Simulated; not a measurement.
Structure: MgGeP2 as one 4-atom ordering (P3m1) on the wurtzite lattice, at its r2SCAN minimum. Space group P3m1 (No. 156), trigonal; conventional cell a = 3.965 Å, c = 6.636 Å, 22.58 Å³ an atom. Mg is surrounded by 4 P at 2.43–2.63 Å; Ge is surrounded by 4 P at 2.23–2.48 Å; P is surrounded by 3 Ge at 2.48 Å and 1 Mg at 2.63 Å; P is surrounded by 1 Ge at 2.23 Å and 3 Mg at 2.43 Å.

```cif
data_structure
_symmetry_space_group_name_H-M 'P3m1'
_symmetry_Int_Tables_number 156
_cell_length_a 3.9646
_cell_length_b 3.9646
_cell_length_c 6.6362
_cell_angle_alpha 90.000
_cell_angle_beta 90.000
_cell_angle_gamma 120.000
_cell_volume 90.33
loop_
_atom_site_label
_atom_site_type_symbol
_atom_site_symmetry_multiplicity
_atom_site_Wyckoff_symbol
_atom_site_fract_x
_atom_site_fract_y
_atom_site_fract_z
_atom_site_occupancy
Mg1 Mg 1 b 0.33333 0.66667 0.98336 1
Ge1 Ge 1 c 0.66667 0.33333 0.52536 1
P1 P 1 b 0.33333 0.66667 0.37999 1
P2 P 1 c 0.66667 0.33333 0.86129 1
```

The questions ask for values computed with a plane-wave code on this geometry. Note: simulated data, non-magnetic, for a generated structure that need not be the stable one.

Given (12×12×4 mesh): PBE gives no gap: the lowest nominally empty band dips 0.12 eV below the top of the last filled one (its bottom at A, the top at Γ), so the cell is a metal or semimetal at this level.

Q: Estimate the gap with LDA on 12×12×4.

A: LDA gives no gap: the lowest nominally empty band dips 0.12 eV below the top of the last filled one (its bottom at A, the top at Γ), so the cell is a metal or semimetal at this level.

Q: How does the gap change from PBE to PBE+SOC (12×12×4)?

A: With PBE+SOC the bands overlap by 0.08 eV (counted from 1, band 34 peaks at Γ and band 35 bottoms out at A): no gap.

Q: How does the gap change from PBE to r2SCAN (12×12×4)?

A: r2SCAN gives no gap: the lowest nominally empty band dips 0.12 eV below the top of the last filled one (its bottom at A, the top at Γ), so the cell is a metal or semimetal at this level.

Q: Roughly how does the cost of the LDA run (12×12×4) compare with r2SCAN's (12×12×4)?

A: About 0.4 times as much (30 core-seconds against 70 core-seconds, on 2 threads of Intel(R) Xeon(R) Processor @ 2.50GHz (Skylake/Cascade Lake), with other jobs on the host).

Only the levels marked +SOC include spin-orbit coupling.
